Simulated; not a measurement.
## What a trial cell of NiP3 relaxes into

All numbers below come from an electronic-structure code, DFT PBE, scalar-relativistic, plane waves, PAW. Cutoff 420 eV, Γ-centred k mesh, Gaussian smearing, no spin polarisation in the final step.

The start puts NiP3 on the Na3As structure type (P6_3/mmc, No. 194), with Ni in place of As, P in place of Na, at a guessed volume.

```yaml
crystal:
  lattice:
    - [4.38066, 0.00000, 0.00000]
    - [-2.19033, 3.79376, 0.00000]
    - [0.00000, 0.00000, 7.65312]
  atoms:
    - { symbol: Ni, position: [0.33333, 0.66667, 0.25000] }
    - { symbol: Ni, position: [0.66667, 0.33333, 0.75000] }
    - { symbol: P, position: [0.00000, 0.00000, 0.25000] }
    - { symbol: P, position: [0.00000, 0.00000, 0.75000] }
    - { symbol: P, position: [0.33333, 0.66667, 0.58330] }
    - { symbol: P, position: [0.66667, 0.33333, 0.08330] }
    - { symbol: P, position: [0.33333, 0.66667, 0.91670] }
    - { symbol: P, position: [0.66667, 0.33333, 0.41670] }
```

Cell and atoms relax at zero pressure; the relaxation can't lower the symmetry of the start. After a coarse first stage the cell is made exact in the group found at 0.06 Å.

Formation energies are uncorrected and refer to the elements' standard structures at the same level.

Q: What does it relax into?

A: It keeps P6_3/mmc (No. 194), but not the shape of the type it started on. Conventional cell: a = 4.066 Å, c = 10.677 Å. Ni is coordinated by 3 P at 2.35 Å and 6 P at 2.59 Å; P on Wyckoff site b (2 atoms of the primitive cell) has 3 Ni at 2.35 Å and 6 P at 2.59 Å; P on Wyckoff site f (4 atoms of the primitive cell) has 1 P at 2.18 Å, 3 P at 2.59 Å and 3 Ni at 2.59 Å.

Space group P6_3/mmc (No. 194). a = 4.066 Å, b = 4.066 Å, c = 10.677 Å, α = 90.00°, β = 90.00°, γ = 120.00°
```tsv
atom	site	symmetry	x	y	z
Ni	2c	-6m2	0.3333	0.6667	0.2500
P	2b	-6m2	0.0000	0.0000	0.2500
P	4f	3m.	0.3333	0.6667	0.6477
```

Q: What are its volume, energy, density and gap?

A: The volume per atom is 19.1 Å³. The density is 3.3 g/cm³ and the energy over the elements is 0.30 eV/atom. The gap on the 12×12×4 mesh is 0 eV (a metal).

The final run used a 12×12×4 mesh on its 8-atom cell and 0.10 eV smearing. For metals, differences of a few meV/atom aren't resolved. Weakly bound directions are ill-defined at this level, which has no dispersion term. A structure relaxed within its symmetry needn't be a true minimum. The steps took of the order of 5 core-minutes in all.